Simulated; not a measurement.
# Cs₃Bi: levels along high-symmetry lines

```
Bi Cs
1.0
     0.00000    4.75354    4.75354
     4.75354    0.00000    4.75354
     4.75354    4.75354    0.00000
Bi Cs
1 3
Direct
  0.00000 0.00000 0.00000
  0.50000 0.50000 0.50000
  0.25000 0.25000 0.25000
  0.75000 0.75000 0.75000
```

Atom numbers follow the list: Bi1, Cs2, Cs3, Cs4.

The structure comes from a relaxation in the same program, started in the D03 type, and has space group Fm-3m. Whether it is a known phase or the ground state wasn't checked.

Spin–orbit coupling is left out, though it moves levels of the heavy atoms by tenths of an eV or more.

The calculation used DFT, PBE, all-electron LAPW, scalar-relativistic.

Sampling and basis: a Γ-centred 7×7×7 k mesh, Fermi–Dirac smearing of 0.08 eV, basis error target 0.5 meV/atom, no spin polarisation.

Points in fractions of the reciprocal vectors of this cell: Γ (0, 0, 0), X (0.5, 0, 0.5), U (0.625, 0.25, 0.625), K (0.375, 0.375, 0.75), L (0.5, 0.5, 0.5), W (0.5, 0.25, 0.75). The path joins them by straight lines in the order Γ–X–U–K–Γ–L–W–X; legs that retrace an earlier one aren't tabulated. Energies are in eV from the top of the valence band.

Q: List the levels at X between -5 and 3.5 eV.

A: -0.82, 0.00 (×2), 1.14, 1.32, 2.50, 2.58, 2.66 (×2), 2.87.

Q: List the levels at K between -5 and 3.5 eV.

A: -0.65, -0.34, -0.17, 1.46, 1.65, 2.41, 2.66, 2.77, 3.07, 3.19.

Q: List the levels at U between -5 and 3.5 eV.

A: -0.65, -0.34, -0.17, 1.46, 1.65, 2.41, 2.66, 2.77, 3.07, 3.19.

Q: What is the band gap?

A: 0.21 eV, indirect from X (0.5, 0, 0.5) to Γ (so small a gap may close at points that the mesh and path miss).

Kohn–Sham gaps of semilocal functionals usually fall short of measured ones.

The run behind this (4 atoms in its input) took 61 s of wall time on one thread (processor not recorded). The command was `dft run input.yaml --threads 1 --pin off --max-ram 3072MiB --backend cpu --events-out ev --progress --plain --runs-dir out`. The program was a development build.
